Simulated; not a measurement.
Level of theory: DFT PBE, scalar-relativistic, plane waves, PAW. Settings: cutoff 420 eV, Γ-centred meshes spaced at most about 0.3 Å⁻¹, and about 0.25 Å⁻¹ or finer for metals (2π included), Gaussian smearing. No spin polarisation.

These are static total energies at zero pressure.

Problem. Which of these relaxed structures of Zr₂Cl is the lowest in energy?
A.

```cif
data_structure
_symmetry_space_group_name_H-M 'P-3m1'
_symmetry_Int_Tables_number 164
_cell_length_a 4.9187
_cell_length_b 4.9187
_cell_length_c 3.0788
_cell_angle_alpha 90.000
_cell_angle_beta 90.000
_cell_angle_gamma 120.000
_cell_volume 64.51
loop_
_atom_site_label
_atom_site_type_symbol
_atom_site_symmetry_multiplicity
_atom_site_Wyckoff_symbol
_atom_site_fract_x
_atom_site_fract_y
_atom_site_fract_z
_atom_site_occupancy
Zr1 Zr 2 d 0.33333 0.66667 0.20723 1
Cl1 Cl 1 a 0.00000 0.00000 0.00000 1
```

B.

```cif
data_structure
_symmetry_space_group_name_H-M 'R3m:H'
_symmetry_Int_Tables_number 160
_cell_length_a 3.3077
_cell_length_b 3.3077
_cell_length_c 19.5826
_cell_angle_alpha 90.000
_cell_angle_beta 90.000
_cell_angle_gamma 120.000
_cell_volume 185.55
loop_
_atom_site_label
_atom_site_type_symbol
_atom_site_symmetry_multiplicity
_atom_site_Wyckoff_symbol
_atom_site_fract_x
_atom_site_fract_y
_atom_site_fract_z
_atom_site_occupancy
Zr1 Zr 3 a 0.66667 0.33333 0.10356 1
Zr2 Zr 3 a 0.33333 0.66667 0.22851 1
Cl1 Cl 3 a 0.00000 0.00000 0.00123 1
```

C.

```cif
data_structure
_symmetry_space_group_name_H-M 'P6_3/mmc'
_symmetry_Int_Tables_number 194
_cell_length_a 3.2887
_cell_length_b 3.2887
_cell_length_c 13.0883
_cell_angle_alpha 90.000
_cell_angle_beta 90.000
_cell_angle_gamma 120.000
_cell_volume 122.59
loop_
_atom_site_label
_atom_site_type_symbol
_atom_site_symmetry_multiplicity
_atom_site_Wyckoff_symbol
_atom_site_fract_x
_atom_site_fract_y
_atom_site_fract_z
_atom_site_occupancy
Zr1 Zr 4 f 0.33333 0.66667 0.59496 1
Cl1 Cl 2 c 0.33333 0.66667 0.25000 1
```

Solution. C. The next of these, B, lies 32 meV/atom higher. Forms: C anti-2H molybdenite type, P6_3/mmc; B anti-3R molybdenite type, R3m; A P-3m1. Counting Cl atoms around Zr (those within 1.25 times the shortest such distance or 1.15 times the sum of covalent radii): C has Zr 3; B has Zr 3; A has Zr 3. All come from invented guesses.

In R3m, P-3m1 an odd number of electrons in the primitive cell allows no gap without spin; a larger cell or a magnetic state could open one. A magnetic state wasn't ruled out in cells without spin, among them R3m, P-3m1. Cells relaxed within their symmetry can be saddle points. Some types were kept out of the candidates beforehand, so the set may lack a known form.
